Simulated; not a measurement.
**La$_{3}$YO$_{6}$ (R3) at 2 levels of theory**

One geometry, relaxed with PBE; plane waves with PAW potentials, scalar-relativistic. No spin polarisation. Gaps are the least over mesh and band path; pressure is positive in compression.

```
La Y O
1.0
     3.06957    1.77222    5.20571
    -3.06957    1.77222    5.20571
     0.00000   -3.54444    5.20571
La Y O
3 1 6
Direct
  0.36192 0.36192 0.36192
  0.13745 0.13745 0.13745
  0.63470 0.63470 0.63470
  0.85525 0.85525 0.85525
  0.96607 0.55870 0.22602
  0.74602 0.03767 0.47619
  0.47619 0.74602 0.03767
  0.55870 0.22602 0.96607
  0.22602 0.96607 0.55870
  0.03767 0.47619 0.74602
```

```json
{"level": "PBE", "cutoff (eV)": "420", "k mesh": "6×6×6", "gap (eV)": "3.93", "pressure (GPa)": "0.0"}
```

**Question.** What comes out on the same cell with r2SCAN?

**Answer.**
```csv
level,cutoff (eV),k mesh,gap (eV),pressure (GPa)
r2SCAN,500,6×6×6,4.41,-1.4
```

Spin-orbit coupling matters for the bands of heavy elements and is left out.

The cell was found from a structure generator's guess, not taken from experiment.

Wall-clock times with 10 atoms in the input, where recorded: PBE cell relaxation, 21 s; PBE single point, 39 s; r2SCAN single point, 51 s. They ran on 4 threads of Intel Xeon 6975P-C (Granite Rapids). The times give a sense of scale, and aren't a controlled comparison. The hosts were shared with other jobs. The program was a development build.
